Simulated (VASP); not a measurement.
MgSe:

```
Mg Se
1.0
     3.42987    0.00000    0.00000
     0.00000    3.42987    0.00000
     0.00000    0.00000    3.42987
Mg Se
1 1
Direct
  0.00000 0.00000 0.00000
  0.50000 0.50000 0.50000
```

The cell was built by a generator and needn't be a form met in nature.

Base run:

```yaml
Program: VASP 6.6.1
Functional: PBEsol
Potentials_or_basis: VASP PAW PBE potentials, release 64 (Mg, Se)
Cutoff: 520 eV
k_mesh: 6 × 6 × 6
Occupations: fermi-dirac, width 0.02 eV
Spin: no spin polarisation
```

Its results: band gap on the k mesh none (metal or under the smearing width); pressure -0.8 GPa.

**Question.** The run is repeated on the same cell with these changes: functional from PBEsol to HSE06; k mesh from 6 × 6 × 6 to 4 × 4 × 4. What comes out?

**Answer.** Band gap on the k mesh 0.45 eV, indirect (least direct gap 0.88 eV); pressure -0.2 GPa.

Several settings changed at once, so the effect can't be laid on one alone.

Caveats: some runs use coarse meshes; the PAW data sets were made with another functional, which shifts forces and pressure a little.

A k mesh can miss the band edges.

Wall time of the runs with 2 atoms in the input: PBEsol single point, 11 s; HSE06 single point, 3.5 min. They ran on one MPI rank of Intel Xeon Platinum 8259CL (Skylake/Cascade Lake). Launch command: `mpirun -np 1 vasp_std > vasp.out`. Each time covers all that its run computed. The hosts were shared, so the times are rough.
